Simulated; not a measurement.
## ZnGa₂O₂ (P4/mmm)

Computed with DFT PBE, scalar-relativistic, plane waves, PAW.

Settings: cutoff 420 eV, Γ-centred mesh 10×10×8 on the computed 5-atom cell, Gaussian smearing of 0.10 eV; no spin polarisation.

The structure is relaxed at this level of theory with its symmetry kept, and needn't be the ground state of this composition.

Space group P4/mmm (No. 123). a = 3.639 Å, b = 3.639 Å, c = 4.945 Å, α = 90.00°, β = 90.00°, γ = 90.00°
```
atom  site  symmetry       x       y       z
  Zn    1a     4/mmm  0.0000  0.0000  0.0000
  Ga    2h       4mm  0.5000  0.5000  0.7418
   O    2e      mmm.  0.5000  0.0000  0.5000
```

```json
{
 "Space group": "P4/mmm (No. 123)",
 "Volume per atom": "13.09 Å³",
 "Formation energy from the elements' standard states (uncorrected)": "-0.279 eV/atom",
 "Kohn–Sham band gap": "none (metal)",
 "Density of states at the Fermi level": "1.6 states/eV per cell",
 "Orbital (Löwdin) character within 0.5 eV of the Fermi level": "O 2p 52 %, Ga 4p 16 %, Ga 4s 15 %, Zn 4s 10 %, unprojected 4 %",
 "Bader charge by site (e)": "Zn (1 in the cell) 0.20, Ga (2 in the cell) 1.00, O (2 in the cell) -1.10"
}
```

Another cell of ZnGa2O2 relaxed alike, in I4/mcm, lies 256 meV/atom lower, so this cell isn't the stable form at this level.

The cell was found from a structure generator's guess, not taken from experiment. Löwdin shares on free-atom orbitals overweight diffuse shells.

Wall times, where recorded: PBE single point (5 atoms), 63 s; PBE cell relaxation (2 runs, 5 to 10 atoms), 80 s to 7.9 min each. They ran on one thread of Intel Xeon at 2.7 GHz. Launch command: `dft run input.yaml --threads 1 --pin off --max-ram 2560MiB --backend cpu --events-out ev --progress --plain --runs-dir out`. Each time covers all that its run computed. The hosts were shared, and the program was a development build.
